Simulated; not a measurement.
Input

```yaml
crystal:
  lattice:
    - [-1.6066240767, 1.6066240767, 1.6066240767]
    - [1.6066240767, -1.6066240767, 1.6066240767]
    - [1.6066240767, 1.6066240767, -1.6066240767]
  atoms:
    - { symbol: Au, position: [0.0, 0.0, 0.0] }
hamiltonian:
  xc: lda
  pseudopotentials:
    kind: paw
    paw:
      Au: "pseudopotentials/Au.paw"
basis:
  ecutwfc: 420
  fft_grid_basis: typed
kpoints:
  mp_grid: { grid: [23, 23, 23], shift: [0, 0, 0] }
magnetization:
  spin_polarized: false
scf:
  occupations: { method: fermi_dirac, width: 0.1 }
output:
  write_density: true
  write_potential: true
  elf: true
  volumetric_format: npy
```

Terminal output

```
Warning: the record states the generating functional pbe (its physics header spells it `PBE`), which answers neither for hamiltonian.xc's functional nor for the lda family's — results may be inconsistent (PPs are generated against a specific XC)
Engine: dft, aarch64-unknown-linux-gnu
Pseudopotentials: kind: paw
Pseudopotential: Au, paw, valence charge 19, recommended cutoff 420 eV (normal) 
Functional definition: SPW92
  exchange = slater_x
  correlation = pw_c
Crystal: 1 atoms, lattice volume = 16.588 Å³
Basis set: ecut = 420 eV, 321 PW (Γ)
Bands: 14, of which v1, the nominal top of the filled ones, is band 10 counted from 1 (9 counted from 0)
Symmetry: 48 space group operations
Space group: Im-3m (ITA 229), of the structure as read, at distance tolerance 2.6e-5 Å
k-points: 364 of 12167
Non-local potential: Au, projectors of the file, l = 0: 3, l = 1: 2, l = 2: 2, l = 3: 1
PAW form: soft (Blöchl's): semilocal exchange-correlation on the pseudo side does not see the compensation charge
PAW frozen core: Au, regenerated for the run's functional, and the local potential with it (the file was generated under x = pbe(κ = 0.804, μ = 0.2195149727645171), c = pbe(β = 0.06672455060314922))
PAW one-centre angular grid: Au, 590 points (default); XC on 64 Gauss nodes
Initial density: superposition of atomic densities (neutral atoms: chi_scale 0, normalization atom), corrected by the library's trained network
Initial wavefunctions: pseudopotential atomic-orbital guess
Functional: x = slater, c = lda
SCF iter   1: F=—  HF=-12864.939096 eV  |F-HF|=—  |Δ(HF+E_count)|=         —  Δρ=8.18e-3  dr2=6.82e-3  ethr=1.77e-3  ⟨swp⟩=4.5  Hψ=25479  notcnv=0
SCF iter   2: F=—  HF=-12864.937440 eV  |F-HF|=—  |Δ(HF+E_count)|=   1.66e-3  Δρ=3.92e-3  dr2=1.31e-3  ethr=3.59e-5  ⟨swp⟩=1.0  Hψ=8008  notcnv=0
SCF iter   3: F=—  HF=-12864.936992 eV  |F-HF|=—  |Δ(HF+E_count)|=   4.48e-4  Δρ=5.73e-4  dr2=1.48e-5  ethr=6.91e-6  ⟨swp⟩=2.5  Hψ=6840  notcnv=0
SCF iter   4: F=—  HF=-12864.936995 eV  |F-HF|=—  |Δ(HF+E_count)|=   3.02e-6  Δρ=4.51e-5  dr2=1.10e-7  ethr=7.80e-8  ⟨swp⟩=2.1  Hψ=6792  notcnv=0
iter 5 did not close the SCF: its close was put off for the readings that it lacked (scf_convergence_deferred on its scf_iter line)
SCF iter   5: F=-12864.936995 eV  HF=-12864.936995 eV  |F-HF|=2.29e-10  |Δ(HF+E_count)|=   1.64e-9  Δρ=8.01e-6  dr2=4.43e-9  ethr=5.81e-10  ⟨swp⟩=1.9  Hψ=5980  notcnv=0
SCF iter   6: F=-12864.936995 eV  HF=-12864.936995 eV  |F-HF|=2.98e-10  |Δ(HF+E_count)|=  5.82e-10  Δρ=1.77e-6  dr2=4.53e-10  ethr=2.33e-11  ⟨swp⟩=1.5  Hψ=14902  notcnv=0
SCF 1 converged in 6 iterations: F = -12864.936995 eV  dr2 = 4.53e-10
SCF converged after 6 iterations
Free energy (F): -12864.936995 eV
Harris-Foulkes:  -12864.936995 eV  (|F-HF|=2.98e-10)
Internal energy: -12864.926784 eV  (E = F + TS)
E sigma→0 (E₀):  -12864.931889 eV
Entropy (-TS):   -0.010211 eV (-10.211 meV/atom)
Fermi energy:    20.982756 eV
--- Per-component energies (eV) ---
  E_band       = -202.604865
  E_kinetic    = 605.684094
  E_local      = -1669.309936  (includes V_loc(G=0)·N_el)
  E_nonlocal   = 81.193559
  E_hartree    = 711.163288
  E_xc         = -227.094414
  E_vxc        = -275.514228  (∫ρ·V_xc dr)
  E_paw        = -9423.379883  (= ΣΔE_a)
  E_vpaw       = -366.987284  (= ΣTr[D̂ρ^β])
  E_aug_tail   = 0.001296  (compensation charges beyond the density's cutoff)
  E_ewald      = -2943.707505
  E_core_change = 0.522718  (= ΣΔE_core)
  E_smearing   = -0.010211  (= −TS)
  E_closure    = 0.000000  (closes the sum)
  Σ components = -12864.936995   (vs F -12864.936995, Δ=0.00e0)
--- Band table (eV; the first three rows and the last of 364) ---
  k-point 0: bands = ["-84.7043", "-35.9096", "-35.9096", "-35.9096", "10.7835", "15.9889", "15.9889", "15.9889", "18.0458", "18.0458", "37.4611", "37.4611", "37.4611", "45.6900"]
  k-point 1: bands = ["-84.7040", "-35.9143", "-35.9113", "-35.9095", "10.8557", "15.9649", "15.9910", "16.0412", "18.0156", "18.0475", "37.4752", "37.4862", "37.5558", "44.4817"]
  k-point 2: bands = ["-84.7032", "-35.9282", "-35.9163", "-35.9094", "11.0690", "15.8953", "15.9951", "16.1964", "17.9355", "18.0529", "37.4495", "37.5251", "37.8352", "43.2524"]
  k-point 363: bands = ["-84.6766", "-36.1022", "-36.1016", "-36.1016", "13.9401", "13.9466", "19.2248", "19.2248", "19.2560", "26.9606", "27.3637", "27.3637", "31.2192", "37.3615"]
```

The run behind this took 2.1 s on 2 threads (processor not recorded). The program was a development build.
